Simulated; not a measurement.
Input of a run:

Contents of input.yaml:

```yaml
crystal:
  lattice:
    - [4.03477234, 0.0, 0.0]
    - [-2.01738617, 3.49421534, 0.0]
    - [0.0, 0.0, 3.9377379]
  atoms:
    - { symbol: Pd, position: [0.0, 0.0, 0.0] }
    - { symbol: Te, position: [0.6666666667, 0.3333333333, 0.5] }
hamiltonian:
  xc: r2scan
  pseudopotentials: { kind: paw }
  hubbard: { sites: [{ species: Pd, l: d, u_eff: 2.0 }] }
kpoints:
  mp_grid: { grid: [8, 8, 7] }
  band_path:
    path:
      - [[0.0, 0.0, 0.0], [0.5, 0.0, 0.0], [0.3333333333, 0.3333333333, 0.0], [0.0, 0.0, 0.0], [0.0, 0.0, 0.5], [0.5, 0.0, 0.5], [0.3333333333, 0.3333333333, 0.5], [0.0, 0.0, 0.5]]
      - [[0.5, 0.0, 0.5], [0.5, 0.0, 0.0]]
      - [[0.3333333333, 0.3333333333, 0.0], [0.3333333333, 0.3333333333, 0.5]]
    npoints: 14
scf:
  occupations: { method: fermi_dirac, width: 0.05 }
  n_extra_bands: 6
output:
  forces: true
  stress: true
  eigenvalues: true
  fatbands: false
```

Potentials or basis: built-in PAW.

Command:

```sh
$ dft run input.yaml --threads 2 --pin off --max-ram 5632MiB --backend cpu --events-out ev --progress --plain --runs-dir out
```

(1) Estimate the band gap on the k mesh.

(2) What does it give for the pressure?

## Answers

(1) none (metal or under the smearing width).

(2) -12.2 GPa.

Caveat: spin-orbit coupling is left out, which moves the levels of the heavy elements; U without spin polarisation on a metal has little footing; the PAW data sets come from PBE, with cores solved anew for the run's functional, which leaves a small shift of forces and pressure; the U is typed as a test and isn't derived for this compound.

The r2SCAN+U band structure behind this (2 atoms in its input) took 12 s of wall time on 2 threads of Arm Neoverse V2, with a peak memory of 0.51 GiB. The host was shared, so the time is rough. The program was a development build.
